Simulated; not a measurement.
A crystal relaxed with r2SCAN in a plane-wave code has space group P3m1 (No. 156) and a = 2.933 Å, c = 4.954 Å.

| atom | site | x | y | z |
| --- | --- | --- | --- | --- |
| Xx | 1b | 0.3333 | 0.6667 | 0.0089 |
| Zn | 1c | 0.6667 | 0.3333 | 0.5103 |
| O | 1b | 0.3333 | 0.6667 | 0.3286 |
| O | 1c | 0.6667 | 0.3333 | 0.9023 |

The r2SCAN gap is direct at Γ: 2.81 eV. HSE06 gives a direct gap of 4.06 eV at Γ. Meshes: r2SCAN 12×12×6, HSE06 9×9×4. r2SCAN's ε∞ is 3.5 along x and y, 3.7 along z.

Q: Which element is Xx?
A. Be
B. Ba
C. Sr
D. Ca

A: A. Xx is Be: BeZnO2 as one 4-atom ordering (P3m1) on the wurtzite lattice. Around Be lie 4 O at 1.58–1.77 Å; around Zn lie 4 O at 1.92–1.94 Å; around O lie 1 Be at 1.58 Å and 3 Zn at 1.92 Å; around O lie 3 Be at 1.77 Å and 1 Zn at 1.94 Å.

Simulation only: spin-unpolarised, and no claim that this is the phase found in nature.

The meshes of the hybrids are coarse, so their gaps aren't converged to the digits shown.

Cost: 7 timed runs behind this (inputs of 4 atoms) took 5.6 s to 1.9 min of wall time each (median 47 s), on 2 threads of Arm Neoverse V1. The hosts were shared, so the times are rough. The program was a development build.
